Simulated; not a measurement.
HfO2 with Nb replacing Hf: Gradients and hyperfine constants around a point defect

Defect: Nb replacing Hf, neutral cell, 24 atoms; a supercell of HfO2 (baddeleyite type, P2_1/c) built from a computed structure from the Materials Project (it need not be an observed phase), with the ions relaxed around the defect (PBE).

```
Nb Hf O
1.0
    -0.87617    5.15064    5.20295
     4.21801    0.00000    5.20295
     5.09418    5.15064    0.00000
Nb Hf O
1 7 16
Cartesian
  0.7808 2.3258 3.6735
  5.0153 7.5079 8.8866
  2.9641 4.9023 4.1119
  8.0906 4.9364 4.1255
  3.4188 2.7916 1.5224
  7.6424 7.9388 6.7236
  0.3616 5.3595 6.2881
  5.4424 5.3638 6.2848
  1.3630 3.8118 5.1002
  6.5060 3.8193 5.0998
  2.3751 1.2537 2.6987
  6.5964 6.3887 7.8998
  1.9380 6.4699 5.3007
  7.0114 6.4844 5.2941
  1.8316 3.8966 2.4983
  6.0901 9.0512 7.7056
  0.0969 1.7620 1.8005
  4.2835 6.8848 6.9751
  4.5754 4.3369 0.8451
  3.7041 4.3032 6.0174
  4.1705 3.4278 3.4190
  8.4087 8.5857 8.6370
  4.7292 5.9972 4.3667
  3.8362 6.0161 9.5963
```

Atom numbers follow the list; atoms alike are taken as one site, whose name carries the number of the first.

The defect sits at fractional position (0.4414, 0.2646, 0.0101).

Method: Kohn–Sham DFT, r2SCAN, plane waves and PAW, scalar-relativistic, collinear spin, 500 eV cutoff, Γ-centred 3×3×3 k-points, Fermi–Dirac smearing 0.01 eV. Start moments as typed (μB): 1 on each Nb, none on the rest.

V_zz is the principal component of the electric field gradient with the largest magnitude, η = (V_xx − V_yy)/V_zz and C_Q = eQV_zz/h.

Moments used: Q(93Nb) = -320.0 mb; Q(17O) = -25.58 mb; Q(177Hf) = 3365 mb.

A_iso = (2μ₀/3) g_e μB g_N μN ρ_s(0)/(2S h), the Fermi-contact part, from the all-electron spin density at the nucleus; none is given for heavy atoms that carry spin.

The last gradient column comes from a run on the pure host: its own cell of 12 atoms at the same lattice, r2SCAN, 6×5×5 k-points, ions relaxed with PBE. Small differences can come from the two k-meshes.

(1) List the sites by distance from the defect with their parameters.

## Answers

(1) The cell carries 1 unpaired electron (S = 1/2).

```
site  atoms alike  distance (Å)  to the next image (Å)  V_zz (10²¹ V/m²)     η  C_Q (MHz)  V_zz (η) in the pure host  m (μB)    A_iso (MHz)
  Nb            1          0.00                   6.70            -17.47  0.89        135            Hf 12.44 (0.18)    0.45  -367.3 (93Nb)
 O23            1          2.00                   5.44             -2.60  0.80       1.61               -1.34 (0.79)    0.01      0.6 (17O)
 O22            1          2.03                   5.29             -2.46  0.90       1.52               -1.34 (0.79)    0.01     -0.3 (17O)
 O17            1          2.07                   4.89             -1.86  0.85       1.15               -1.34 (0.79)    0.00      0.4 (17O)
  O9            1          2.14                   5.45              1.69  0.80      -1.05                1.13 (0.93)    0.01     -1.4 (17O)
 O11            1          2.15                   5.46             -1.85  0.99       1.15                1.13 (0.93)    0.01     -1.8 (17O)
 Hf6            1          3.29                   3.56             11.38  0.44        926               12.44 (0.18)    0.00   10.3 (177Hf)
 Hf3            1          3.41                   3.91             10.73  0.50        873               12.44 (0.18)    0.00    0.8 (177Hf)
 O13            1          4.23                   4.38             -1.08  0.97      0.666                1.13 (0.93)    0.00     -0.4 (17O)
 Hf2            1          5.08                   5.11             11.86  0.16        965               12.44 (0.18)    0.00    0.0 (177Hf)
```

The nearest sites are listed, then the nearest (where missing) and the farthest of each element, and those where the tensor moves most or the moment is largest: 10 of 24 sites, with |V_zz| up to 12.65 on the others.

Against the pure host, among the host's own atoms, the gradient tensor moves most on Hf3 at 3.41 Å, by 5.54 along its most changed direction (V_zz from 12.44 to 10.73); on Hf2, the farthest listed (5.08 Å), it moves by 0.95. On O9, O11 and O13 the largest value lies along another axis than in the host, so the two V_zz can't be compared directly.

The impurity has 7 O at 2.00–2.23 Å.

The defect repeats with the cell of 24 atoms, so it feels its images. Hf6, O13 and Hf2 lie about as near to a second image as to the first, so V_zz and η there (zeros too) aren't those beside a lone defect. The program didn't check the stability of this electronic state in full, so a lower one may lie near. Without spin–orbit coupling the gradients at and beside Hf can be off by some per cent, at some sites by more. Where η is near 1 the sign of V_zz means little. At these positions the forces reach 0.2 eV/Å with r2SCAN. Semilocal functionals spread defect spins too far and underestimate core polarisation. Measured constants also hold orbital terms, which on transition-metal ions can be as large as the contact part and opposite in sign.

Run times: of two timed runs behind this (inputs of 12 to 24 atoms), the shorter needed 96 s of wall time and the longer 4.4 min, on 1 to 4 threads of Arm Neoverse V2 or Intel Xeon Platinum 8259CL (Skylake/Cascade Lake). Launch command of the longer: `dft run input.yaml --threads 4 --pin off --max-ram 8192MiB --backend cpu --events-out ev --progress --plain --runs-dir out`. The machines were shared, and the program was a development build.
